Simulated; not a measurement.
# Mo2S4 sheet: levels of theory

The task, for Mo2S4 sheet: compare levels of theory; the runs are relaxing the atoms and single point.

Program: an electronic-structure code. Level of theory: DFT PBE+D3(BJ), scalar-relativistic, plane waves, PAW, and further levels as typed in the inputs. These are calculated values, not measurements.

## 1. The system as given

The structure is trigonal, space group P-3m1 (No. 164). Conventional cell: a = 3.192 Å, b = 3.192 Å, c = 27.277 Å, α = 90.00°, β = 90.00°, γ = 120.00°. Around S (site symmetry 3m) lie 3 Mo at 2.42 Å. Around Mo (site symmetry 3m) lie 6 S at 2.42 Å.

As a file:

```xyz
6
Lattice="3.1916 0.0000 0.0000 -1.5958 2.7640 0.0000 0.0000 0.0000 27.2770" Properties=species:S:1:pos:R:3 pbc="T T T"
S     1.5958    0.9213    9.0000
Mo    0.0000    1.8427   10.5650
S     1.5958    0.9213   12.1300
S     0.0000    1.8427   15.1470
Mo    1.5958    0.9213   16.7120
S     0.0000    1.8427   18.2770
```

## 2. Relaxing the atoms: Mo2S4 sheet, no spin

input.yaml reads:

```yaml
crystal:
  lattice:
    - [3.1916, 0.0, 0.0]
    - [-1.5958, 2.7640066787, 0.0]
    - [0.0, 0.0, 27.277]
  atoms:
    - { symbol: S, position: [0.6666666667, 0.3333333333, 0.3299483081] }
    - { symbol: Mo, position: [0.3333333333, 0.6666666667, 0.3873226528] }
    - { symbol: S, position: [0.6666666667, 0.3333333333, 0.4446969975] }
    - { symbol: S, position: [0.3333333333, 0.6666666667, 0.5553030025] }
    - { symbol: Mo, position: [0.6666666667, 0.3333333333, 0.6126773472] }
    - { symbol: S, position: [0.3333333333, 0.6666666667, 0.6700516919] }
  periodic: [true, true, false]
scf:
  occupations: { method: gaussian, width: 0.02 }
  n_extra_bands: 6
output:
  forces: true
  stress: false
  write_density: true
  write_potential: true
  elf: true
  volumetric_format: npy
kpoints:
  mp_grid: { grid: [12, 12, 1] }
hamiltonian:
  xc: pbe
  dispersion: d3bj
relax:
  f_tol: 0.004
  max_steps: 100
```

The run is started by

```console
> dft run input.yaml --threads 4 --pin off --max-ram 14336MiB --backend cpu --events-out ev --progress --plain --runs-dir out
```

Log, cut to the lines that bear on the results:

```text
Warning: crystal.periodic: the lattice vector that does not repeat stood 0.000° off the slab's normal, 27.277 Å along it as the deck builds it. The run solves the slab on a vector along the normal, 42.354 Å long, with every atom where it was (on the deck's vector they left 18.00 Å outside [...]
Warning: RAYON_NUM_THREADS=4 ignored (pool sized by the plan → 4); use --threads N
[...]
scf.n_extra_bands = 6 over 26 filled bands (N_el = 52.0): the run solves 32 bands
[...]
Pseudopotentials: kind: paw
Pseudopotential: S, paw, valence charge 6, recommended cutoff 420 eV (normal), S.paw
Pseudopotential: Mo, paw, valence charge 14, recommended cutoff 420 eV (normal), Mo.paw
Functional definition: PBE
[...]
Crystal: 6 atoms, lattice volume = 373.630 Å³
Basis set: ecut = 420 eV, 7389 PW (Γ), exchange–correlation on 48×48×576 points (8 copies of the dense FFT grid, shifted against one another)
Bands: 32, of which v1, the nominal top of the filled ones, is band 26 counted from 1 (25 counted from 0)
Symmetry: 12 space group operations
Space group: P-3m1 (ITA 164), of the structure as read, at distance tolerance 7.2e-5 Å
k-points: 19 of 144
[...]
SCF iter   1: F=—  HF=-13527.753552 eV  |F-HF|=—  |Δ(HF+E_count)|=         —  Δρ=3.05e-3  dr2=7.33e-2  ethr=1.77e-3  ⟨swp⟩=15.4  Hψ=4929  notcnv=0
[...]
relax step   1: F+E_penalty+E_count = -13527.76399832 eV  Δ(F+E_penalty+E_count) = +0.000e0 eV  max|allowed force component| = 1.991e-1 eV/Å  Δτ_max = 0.0000 Å  (8 SCF iters, dr2 threshold 4.00e-7 eV, accepted)
[...]
relax step   3: F+E_penalty+E_count = -13527.77098428 eV  Δ(F+E_penalty+E_count) = -6.986e-3 eV  max|allowed force component| = 1.374e-2 eV/Å  Δτ_max = 0.0650 Å  (10 SCF iters, dr2 threshold 1.00e-7 eV, accepted)
[...]
relax step   4: F+E_penalty+E_count = -13527.77100095 eV  Δ(F+E_penalty+E_count) = -1.667e-5 eV  max|allowed force component| = 2.995e-3 eV/Å  Δτ_max = 0.0025 Å  (8 SCF iters, accepted)
NSCF: frozen V_eff on 19 k-points
[...]
SCF converged after 8 iterations
Free energy (F): -13527.771001 eV
[...]
E sigma→0 (E₀):  -13527.771001 eV
Fermi energy:    -4.855220 eV
[...]
--- Forces (eV/Å), atoms counted from 1 ---
  atom   1  S      0.00000000    -0.00000000    -0.00153159
  atom   2  Mo     0.00000000     0.00000000     0.00299467
  atom   3  S      0.00000000     0.00000000    -0.00168913
  atom   4  S      0.00000000    -0.00000000     0.00168913
  atom   5  Mo     0.00000000     0.00000000    -0.00299467
  atom   6  S      0.00000000     0.00000000     0.00153159
[...]
--- Band table (eV; the first three rows and the last of 19) ---
[...]
--- Relaxed structure (4 steps of the walk, 3 accepted, 0 SCFs on fresh bases) ---
  F+E_penalty+E_count = -13527.77100095 eV   max|allowed force component| = 2.995e-3 eV/Å
  cell:  # Å, volume = 373.6302 Å³
    - [3.1915999999893687, 0.0, 0.0]
    - [-1.5957999999946844, 2.7640066787092072, 0.0]
    - [0.0, 0.0, 42.353999999825206]
  atoms:
    - { symbol: S, position: [0.6666666666666666, 0.3333333333333333, 0.2140892754626818] }
    - { symbol: Mo, position: [0.3333333333333333, 0.6666666666666666, 0.2507863755654331] }
    - { symbol: S, position: [0.6666666666666666, 0.3333333333333333, 0.28744992665289876] }
    - { symbol: S, position: [0.3333333333333333, 0.6666666666666666, 0.3565742505231075] }
    - { symbol: Mo, position: [0.6666666666666666, 0.3333333333333333, 0.3932378016105731] }
    - { symbol: S, position: [0.3333333333333333, 0.6666666666666666, 0.4299349017133245] }
```

Wall time 12 s (4 threads of Intel Xeon 6975P-C (Granite Rapids), shared host); peak memory 0.85 GiB.

Relaxation path:

```
step  energy from step 1 (eV/cell)  largest force component (eV/Å)
   1                        0.0000                          0.1991
   2                        0.0032                          0.0758
   3                       -0.0070                          0.0137
   4                       -0.0070                          0.0030
```

Step 1 is the start. Step 2 was tried and not accepted.

Density in a lattice plane of the grid's cell (edges 3.19 and 42.35 Å, at 0.333 of the third edge), which holds S and Mo.

Ten even steps from ' ' (0.00 e/Å³) to '@' (6.34 e/Å³):
```
            
            
            
            
            
            
            
            
            
            
            
      ++@@++
            
      ......
  ..        
      ......
            
            
            
            
```
Columns run along the first of these edges and rows up along the second, over one cell in 6 and 20 even steps from the bottom left corner. Atoms in the plane (fractional): S at (0.67, 0.21), S at (0.67, 0.29), Mo at (0.67, 0.39).

ELF in the same plane.

Ten even steps from '0' (0.00) to '9' (0.90):
```
000000
000000
000000
000000
000000
000000
000000
000000
000000
000000
685101
232767
787312
606999
242111
706999
000000
000000
000000
000000
```
Columns run along the first of these edges and rows up along the second, over one cell in 6 and 20 even steps from the bottom left corner. Atoms in the plane (fractional): S at (0.67, 0.21), S at (0.67, 0.29), Mo at (0.67, 0.39).

Both are smooth fields of the valence electrons: close to the nuclei they are not physical.

Maxima of ELF outside the ion cores: 0.96 beside S, off the lines to its neighbours, 0.9 Å from S; 0.87 on the S–Mo line, 0.8 Å from S.

## 3. Single point: PBE

It takes the final geometry of step 2.

input.yaml reads:

```yaml
crystal:
  lattice:
    - [3.1916, 0.0, 0.0]
    - [-1.5958, 2.7640066787, 0.0]
    - [0.0, 0.0, 42.3539999998]
  atoms:
    - { symbol: S, position: [0.6666666667, 0.3333333333, 0.2140892755] }
    - { symbol: Mo, position: [0.3333333333, 0.6666666667, 0.2507863756] }
    - { symbol: S, position: [0.6666666667, 0.3333333333, 0.2874499267] }
    - { symbol: S, position: [0.3333333333, 0.6666666667, 0.3565742505] }
    - { symbol: Mo, position: [0.6666666667, 0.3333333333, 0.3932378016] }
    - { symbol: S, position: [0.3333333333, 0.6666666667, 0.4299349017] }
  periodic: [true, true, false]
scf:
  occupations: { method: gaussian, width: 0.01 }
  n_extra_bands: 8
output:
  eigenvalues: true
  eigenstates:
    kpoints:
      - [0.333333, 0.333333, 0.0]
      - [0.0, 0.0, 0.0]
      - [0.166667, 0.166667, 0.0]
      - [0.175, 0.175, 0.0]
      - [0.183333, 0.183333, 0.0]
    top_band: c8
    e_range: [-2.5, 3]
kpoints:
  mp_grid: { grid: [12, 12, 1] }
hamiltonian:
  xc: pbe
```

The run is started by

```console
> dft run input.yaml --threads 4 --pin off --max-ram 14336MiB --backend cpu --events-out ev --progress --plain --runs-dir out
```

Log, cut to the lines that bear on the results:

```text
Warning: RAYON_NUM_THREADS=4 ignored (pool sized by the plan → 4); use --threads N
scf.n_extra_bands = 8 over 26 filled bands (N_el = 52.0): the run solves 34 bands
[...]
[... 4 set-up lines as earlier in the session ...]
[...]
Crystal: 6 atoms, lattice volume = 373.630 Å³
Basis set: ecut = 420 eV, 7389 PW (Γ)
Bands: 34, of which v1, the nominal top of the filled ones, is band 26 counted from 1 (25 counted from 0)
[... 2 set-up lines as earlier in the session ...]
k-points: 19 of 144
[...]
SCF iter   1: F=—  HF=-13525.558552 eV  |F-HF|=—  |Δ(HF+E_count)|=         —  Δρ=3.06e-3  dr2=7.00e-2  ethr=1.77e-3  ⟨swp⟩=16.3  Hψ=5391  notcnv=0
[...]
SCF iter   8: F=-13525.568619 eV  HF=-13525.568619 eV  |F-HF|=7.23e-9  |Δ(HF+E_count)|=   2.86e-8  Δρ=1.70e-6  dr2=2.30e-8  ethr=1.92e-10  ⟨swp⟩=11.3  Hψ=3418  notcnv=0
[...]
NSCF: frozen V_eff on 5 k-points
SCF converged after 8 iterations
Free energy (F): -13525.568619 eV
[...]
E sigma→0 (E₀):  -13525.568619 eV
Fermi energy:    -4.855395 eV
[...]
--- Band table (eV; the first three rows and the last of 19) ---
[...]
```

Run time: 4.6 s. Hardware: 4 threads of Intel Xeon 6975P-C (Granite Rapids), shared host; peak memory 0.84 GiB.

## 4. Single point: PBE with spin-orbit coupling

It takes the final geometry of step 2.

Changes to input.yaml since step 3:

```diff
@@ -31 +31,5 @@
   xc: pbe
+  pseudopotentials: { kind: paw_fr }
+magnetization:
+  noncollinear: true
+  spin_orbit: true
```

The run is started by

```console
> dft run input.yaml --threads 4 --pin off --max-ram 14336MiB --backend cpu --events-out ev --progress --plain --runs-dir out
```

Log, cut to the lines that bear on the results:

```text
Warning: RAYON_NUM_THREADS=4 ignored (pool sized by the plan → 4); use --threads N
scf.n_extra_bands = 8 over 52 filled bands (N_el = 52.0): the run solves 60 bands
[...]
Pseudopotentials: kind: paw_fr
Pseudopotential: S, paw_fr, valence charge 6, recommended cutoff 420 eV (normal), S.paw#standard-fr
Pseudopotential: Mo, paw_fr, valence charge 14, recommended cutoff 420 eV (normal), Mo.paw#standard-fr
[... 1 set-up line as earlier in the session ...]
[...]
non-collinear run that drives no moment, with spin-orbit: no starting moment large enough to seed its density (crystal.atoms[].spin), no starting occupations that ask for one, no magnetisation constraint and no magnetic field, so the semilocal B_xc is pinned to zero
Crystal: 6 atoms, lattice volume = 373.630 Å³
Basis set: ecut = 420 eV, 7389 PW (Γ)
Bands: 60, of which v1, the nominal top of the filled ones, is band 52 counted from 1 (51 counted from 0)
[...]
SCF iter  11: F=-13527.925606 eV  HF=-13527.925606 eV  |F-HF|=1.98e-8  |Δ(HF+E_count)|=   6.21e-7  Δρ=2.42e-6  dr2=4.19e-8  dr2_m=0.00e0 (ungated)  ethr=1.92e-10  |M|=0.00e0 ∫|m|=0.00e0 μB  |m|>n=0.0e0 m-floor=0.0e0 τ_xc=0.0e0  ⟨swp⟩=14.5  Hψ=3286  notcnv=0
[...]
NSCF: frozen V_eff on 5 k-points
SCF converged after 11 iterations
Magnetization: |M| = 0.0000 μB,  M = (+0.0000, +0.0000, +0.0000) μB
Absolute magnetization: 0.0000 μB (∫|m|)
  site 0: m = (+0.0000, +0.0000, +0.0000) μB, |m| = 0.0000 μB  (R = 0.99 Å)
  site 1: m = (+0.0000, +0.0000, +0.0000) μB, |m| = 0.0000 μB  (R = 0.99 Å)
  site 2: m = (+0.0000, +0.0000, +0.0000) μB, |m| = 0.0000 μB  (R = 0.99 Å)
  site 3: m = (+0.0000, +0.0000, +0.0000) μB, |m| = 0.0000 μB  (R = 0.99 Å)
  site 4: m = (+0.0000, +0.0000, +0.0000) μB, |m| = 0.0000 μB  (R = 0.99 Å)
  site 5: m = (+0.0000, +0.0000, +0.0000) μB, |m| = 0.0000 μB  (R = 0.99 Å)
Free energy (F): -13527.925606 eV
[...]
E sigma→0 (E₀):  -13527.925606 eV
Fermi energy:    -4.854465 eV
[...]
--- Band table (eV; the first three rows and the last of 19) ---
[...]
```

Wall time 28 s (4 threads of Intel Xeon 6975P-C (Granite Rapids), shared host); peak memory 1.9 GiB.

[end of part 1 of 2]
